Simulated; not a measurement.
Set up this calculation, as the native input.

| Property | Result |
| --- | --- |
| Task | band structure |
| Functional | r2SCAN |
| Potentials or basis | built-in PAW |
| Cutoff | 500 eV (not typed: the program's choice for these potentials) |
| k mesh | 8 × 8 × 7 |
| Occupations | fermi-dirac, width 0.05 eV |
| Spin | no spin polarisation |
| Hubbard terms | Pd d U = 8 eV |
| Path | [["G", "M", "K", "G", "A", "L", "H", "A"], ["L", "M"], ["K", "H"]] |
| Points for each segment of the path | 14 |
| Hubbard projectors | ortho-atomic (the default) |
| Double counting | fll (the default) |

TePd:

```xyz
2
Lattice="4.0348 0.0000 0.0000 -2.0174 3.4942 0.0000 0.0000 0.0000 3.9377" Properties=species:S:1:pos:R:3 pbc="T T T"
Pd    0.0000    0.0000    0.0000
Te    2.0174    1.1647    1.9689
```

Measurements of this composition are mostly on another form, of space group No. 194.

The input as run:

input.yaml

```yaml
crystal:
  lattice:
    - [4.03477234, 0.0, 0.0]
    - [-2.01738617, 3.49421534, 0.0]
    - [0.0, 0.0, 3.9377379]
  atoms:
    - { symbol: Pd, position: [0.0, 0.0, 0.0] }
    - { symbol: Te, position: [0.6666666667, 0.3333333333, 0.5] }
hamiltonian:
  xc: r2scan
  pseudopotentials: { kind: paw }
  hubbard: { sites: [{ species: Pd, l: d, u_eff: 8.0 }] }
kpoints:
  mp_grid: { grid: [8, 8, 7] }
  band_path:
    path:
      - [[0.0, 0.0, 0.0], [0.5, 0.0, 0.0], [0.3333333333, 0.3333333333, 0.0], [0.0, 0.0, 0.0], [0.0, 0.0, 0.5], [0.5, 0.0, 0.5], [0.3333333333, 0.3333333333, 0.5], [0.0, 0.0, 0.5]]
      - [[0.5, 0.0, 0.5], [0.5, 0.0, 0.0]]
      - [[0.3333333333, 0.3333333333, 0.0], [0.3333333333, 0.3333333333, 0.5]]
    npoints: 14
scf:
  occupations: { method: fermi_dirac, width: 0.05 }
  n_extra_bands: 6
output:
  forces: true
  stress: true
  eigenvalues: true
  fatbands: false
```

Potentials or basis: built-in PAW.

Run with:

```console
$ dft run input.yaml --threads 2 --pin off --max-ram 5632MiB --backend cpu --events-out ev --progress --plain --runs-dir out
```

Results of the run:

* Pressure: -11.4 GPa
* Band gap on the k mesh: none (metal or under the smearing width)

Caveat: spin-orbit coupling is left out, which moves the levels of the heavy elements; U without spin polarisation on a metal has little footing; the PAW data sets come from PBE, with cores solved anew for the run's functional, which leaves a small shift of forces and pressure; the U is typed as a test and isn't derived for this compound.

It took 12 s on 2 threads of Arm Neoverse V2, with other jobs on the host, peak memory 0.51 GiB.
